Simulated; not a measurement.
Two runs on LuSb

The structure comes from a relaxation in the same program, started in the wurtzite type, and has space group P6_3/mmc. Whether it is a known phase or the ground state wasn't checked. The relaxation left the symmetry of that type.

First run: DFT, PBE, all-electron LAPW, scalar-relativistic.

Command: `dft run input.yaml --threads 1 --pin off --max-ram 4096MiB --backend cpu --events-out ev --progress --plain --runs-dir out` The run took 2.3 min on 1 thread of Arm Neoverse V1, on a shared host, peak memory 0.59 GiB.

```yaml
crystal:
  lattice:
    - [5.1853709838, 0.0, 0.0]
    - [-2.5926854919, 4.490663, 0.0]
    - [0.0, 0.0, 6.0337469795]
  atoms:
    - { symbol: Lu, position: [0.3333333333, 0.6666666667, -0.0619998101] }
    - { symbol: Lu, position: [0.6666666667, 0.3333333333, 0.4380001899] }
    - { symbol: Sb, position: [0.3333333333, 0.6666666667, 0.4379998101] }
    - { symbol: Sb, position: [0.6666666667, 0.3333333333, 0.9379998101] }
kpoints:
  mp_grid: { grid: [8, 8, 5] }
  band_path:
    path:
      - [0.0, 0.0, 0.0]
      - [0.5, 0.0, 0.0]
      - [0.3333333333, 0.3333333333, 0.0]
      - [0.0, 0.0, 0.0]
      - [0.0, 0.0, 0.5]
      - [0.5, 0.0, 0.5]
      - [0.3333333333, 0.3333333333, 0.5]
      - [0.0, 0.0, 0.5]
      - [0.5, 0.0, 0.5]
    npoints: 14
scf:
  occupations: { method: fermi_dirac, width: 0.08 }
hamiltonian:
  xc: pbe
  pseudopotentials: { kind: all_electron, lapw: { basis_error: 0.001 } }
output:
  forces: true
  stress: true
  eigenvalues: true
  populations: true
  dos: { projected: true, de: 0.2, e_range: [-14, 8] }
```

Result: converged; pressure 0.03 GPa; no gap on the k mesh; 8 SCF iterations.

No spin–orbit coupling, which matters for the heavy atoms here.

A second input differs as follows:

```diff
@@ -25,4 +25,5 @@
 scf:
   occupations: { method: fermi_dirac, width: 0.08 }
+  max_iter: 2
 hamiltonian:
   xc: pbe
@@ -33,4 +34,3 @@
   eigenvalues: true
   populations: true
-  dos: { projected: true, de: 0.2, e_range: [-14, 8] }
```

**Question.** What is wrong with it, and what does the program do?

**Answer.** The fault is too few SCF iterations. The run did not converge (2 SCF iterations). The log ends:
```
iter 1 solved again at ethr=2.11e-3 eV; its pass at ethr=1.00e-1 eV (dr2=2.45e0 eV) is discarded
SCF iter   1: F=—  HF=-1145226.283127 eV  |F-HF|=—  |Δ(HF+E_count)|=         —  Δρ=2.64e-2  dr2=2.45e0  ethr=2.11e-3  ⟨swp⟩=2.0  Hψ=12963  notcnv=0
preconditioner: auto → Resta (q_TF=auto, 2.643 Å⁻¹)  ε∞=3.4  [insulator: Δε(μ)=0.416 eV  Ē_g=17.793 eV  σ=0.080 eV  W_gap=0.80  n_scr=52 (ndim 8)  ℏωp=27.3 eV  f_vac=0.180  D(μ)=0.09/eV (n_scr^D=0)  ε∞_Penn≈3.4]
SCF iter   2: F=—  HF=-1145225.713782 eV  |F-HF|=—  |Δ(HF+E_count)|=   5.69e-1  Δρ=1.38e-2  dr2=6.65e-1  ethr=2.11e-3  ⟨swp⟩=2.0  Hψ=6488  notcnv=0
preconditioner: auto → none  [metal: Δε(μ)=0.159 eV  Ē_g=18.083 eV  σ=0.080 eV  W_gap=0.46  n_scr=52 (ndim 8)  ℏωp=27.3 eV  f_vac=0.195  D(μ)=0.24/eV (n_scr^D=0)]
Error: did not converge after 2 iterations: dr2 = 6.65e-1 (threshold 1.00e-7), under the density mixer `msr1`, which `scf.mixing.algorithm: auto` chose by the deck's other keys (type `scf.mixing.algorithm: msr1` to keep it); raise `scf.max_iter`, which need not help a stalled SCF, or adjust the mixing (`scf.mixing`) or, under a smearing, its width (`scf.occupations.width`, in either direction: another width is another result); this SCF holds its density and magnetisation to the symmetry operations that it keeps, and cannot end on a state that breaks one of them: if the state sought breaks one, re-run with `crystal.symmetry.detect: false`, without `crystal.symmetry.time_reversal: true`, on a non-collinear deck whose state breaks time reversal, with `crystal.symmetry.time_reversal: false` beside it (there exact exchange or a DFT+U term alone can polarise the run; a magnetic state wants starting moments), where the deck allows it (that run may end on another state, and need not converge either) — the other mixer that `auto` picks from is left to try (`scf.mixing.algorithm: broyden`); it can need more iterations, either can converge an SCF that the other leaves open, and the two can end on different states; the input reference at `scf.mixing.algorithm` says more, and from which start to try it
```
